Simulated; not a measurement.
# InSe, a known structure type with other elements, at an estimated volume

```
CELL_PARAMETERS angstrom
4.64047 0.00000 0.00000
0.00000 11.11749 0.00000
0.00000 0.00000 4.11604
ATOMIC_POSITIONS crystal
In 0.12500 0.12100 0.25000
In 0.87500 0.87900 0.75000
In 0.62500 0.37900 0.75000
In 0.37500 0.62100 0.25000
Se 0.50500 0.85500 0.25000
Se 0.49500 0.14500 0.75000
Se 0.00500 0.64500 0.75000
Se 0.99500 0.35500 0.25000
```

The numbers come from plane-wave PAW DFT: PBE, no spin polarisation, 420 eV, 7×3×8 Γ-centred k points, gaussian occupations (width 0.0352 eV). Nothing was relaxed.

- At the Fermi level: It is a metal, with about 5.1 states/eV a cell as the mean within 0.25 eV of the Fermi level, mostly Se p (47 %), In s (25 %) and In p (25 %).
- Contacts: In–Se at 2.67 Å: least valence density 0.37 e/Å³ and ELF 0.37 there. These are pseudo-fields; inside the PAW spheres they differ from the all-electron ones.
- Charges: Bader charges in e: In +0.74, Se -0.74. In the mean In gives up most and Se takes most.
- Formation energy: -0.25 eV an atom against the elements' usual phases (free molecules for gases, crystals otherwise, with no correction for O₂ or N₂), so it is bound against them; other compounds may still compete. Relaxing would lower it.

Origin: a known structure type with other elements, at an estimated volume, so it need not be a known compound. Caveats: many states at the Fermi level without spin polarisation, so a magnetic state may lie lower.

Run time: the run behind this (8 atoms in its input) took 4.2 min on one thread (processor not recorded). The program was a development build.
